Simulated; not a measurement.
**Elastic constants of SiSnGe2: input and output**

Computed with an electronic-structure code, DFT PBEsol, scalar-relativistic, plane waves, PAW.

Launched with:
```bash
dft run input.yaml --threads 2 --pin off --max-ram 6144MiB --backend cpu --events-out ev --progress --plain --runs-dir out
```

Input (bare energies are in eV):
```yaml
crystal:
  lattice:
    - [2.0572516774, 1.1877548097, 6.7609628414]
    - [-2.0572516774, 1.1877548097, 6.7609628414]
    - [0.0, -2.3755096195, 6.7609628414]
  atoms:
    - { symbol: Si, position: [0.0001452617, 0.0001452617, 0.0001452617] }
    - { symbol: Sn, position: [0.5007078318, 0.5007078318, 0.5007078318] }
    - { symbol: Ge, position: [0.1178731302, 0.1178731302, 0.1178731302] }
    - { symbol: Ge, position: [0.6312737763, 0.6312737763, 0.6312737763] }
basis:
  ecutwfc: 420
kpoints:
  mp_grid: { grid: [12, 12, 12] }
hamiltonian:
  xc: pbesol
scf:
  occupations: { method: fermi_dirac, width: 0.15 }
output:
  forces: true
  stress: true
  eigenvalues: true
elastic:
  mode: clamped_ion
  amplitude: 0.005
  stencil: two_point
```

From the output:
```
--- Elastic constants: 3 strain directions × 2 members + reference (group order 6) ---
  dense FFT box of the reference and of every strained cell: 50×50×50
  strains applied: 11, 33, 23; error gains: componentwise 1.00 (the most a stress slope's error grows in a printed constant), spectral 1.41 (1 for all six strains in a standard setting)
  C = ∂σ_k/∂η_j (tension-positive GPa; Voigt order 11 22 33 23 13 12):
       141.233     29.855     15.334    -21.491     -0.000     -0.000
        29.855    141.233     15.334     21.491      0.000     -0.000
        15.329     15.329    163.764     -0.000      0.000     -0.000
       -21.497     21.497     -0.000     43.750      0.000      0.000
        -0.000      0.000     -0.000     -0.000     43.750    -21.497
         0.000     -0.000     -0.000      0.000    -21.491     55.689
  reference stress σ⁰ (GPa):      0.006      0.006      0.009     -0.000     -0.000     -0.000
  C* (energy form; C + prestress term) asymmetry max|C*_kj − C*_jk| = 5.153e-3 GPa — a small one proves nothing (zero by symmetry where the batch's group is 432, −43m or m−3m); a large one is finite-difference/SCF noise where every solve ...
  moduli (Voigt/Reuss/Hill, GPa): K = 63.03/63.00/63.01   G = 54.35/43.68/49.02   E = 116.77   ν = 0.191
  mechanically stable: yes (min eigenvalue of sym C = 27.41 GPa)
  strain η (Voigt 11):  stress-route row diagonal C_11 = 141.23 GPa, energy-path curvature d²(F+E_count+ΔE)/dδ²/Ω₀ = 141.22 GPa
         δ    σ_11 (GPa) F (eV) n_scf n_hpsi n_pw
    -5.000e-3      -0.7136      -15077.9312791      12  363304   1945
     5.000e-3       0.6988      -15077.9312667      11  292194   1967
  strain η (Voigt 33):  stress-route row diagonal C_33 = 163.76 GPa, energy-path curvature d²(F+E_count+ΔE)/dδ²/Ω₀ = 163.66 GPa
         δ    σ_33 (GPa) F (eV) n_scf n_hpsi n_pw
    -5.000e-3      -0.8303      -15077.9311082      13  146977   1957
     5.000e-3       0.8073      -15077.9310931      11  118516   1967
  strain η (Voigt 23):  stress-route row diagonal C_44 = 43.75 GPa, energy-path curvature d²(F+E_count+ΔE)/dδ²/Ω₀ = 43.74 GPa
         δ    σ_23 (GPa) F (eV) n_scf n_hpsi n_pw
    -5.000e-3      -0.2201      -15077.9320261      11  363274   1958
     5.000e-3       0.2174      -15077.9320298       9  250601   1957
```

Time: 5.5 min on 2 threads of Arm Neoverse V2, on a shared host, peak memory 1.4 GiB.

The cell was built by swapping an element in a database structure (itself possibly hypothetical) and relaxing; it need not be the stable form of this composition. In a metal, frequencies and elastic constants depend on the k mesh and the smearing, soft modes and shear constants most.

Clamped-ion constants are upper bounds: once the atoms relax, a strain can turn out softer or unstable.